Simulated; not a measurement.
VN (WC type), DFT, PBE, PAW with the program's default frozen-core files, scalar-relativistic, on 1 thread of Intel(R) Xeon(R) 6975P-C (Granite Rapids) (shared host).

Command: `dft run input.yaml --threads 1 --pin off --max-ram 2048MiB --backend cpu --events-out ev --progress --plain --runs-dir out`

```yaml
crystal:
  lattice:
    - [2.2451246213, 0.0, 0.0]
    - [-1.1225623107, 1.9443349567, 0.0]
    - [0.0, 0.0, 2.1672314236]
  atoms:
    - { symbol: V, position: [0.0, 0.0, 0.0] }
    - { symbol: "N", position: [0.3333333333, 0.6666666667, 0.5] }
kpoints:
  mp_grid: { grid: [15, 15, 13] }
scf:
  occupations: { method: fermi_dirac, width: 0.08 }
hamiltonian:
  xc: pbe
  pseudopotentials: { kind: paw }
output:
  forces: true
  stress: true
  write_density: true
  write_potential: true
  elf: true
  volumetric_format: npy
relax:
  f_tol: 0.005
  max_steps: 30
  cell: { stress_tol: 0.43, fix: [volume] }
```

Task: How large is the problem that the program sets up?

Result: 189 irreducible k-points, 199 plane waves at Γ, 13 bands.

Task: About how long does it take?

Result: 11 s of wall time for 44 SCF iterations over 5 geometries. Times on shared machines scatter by tens of per cent.
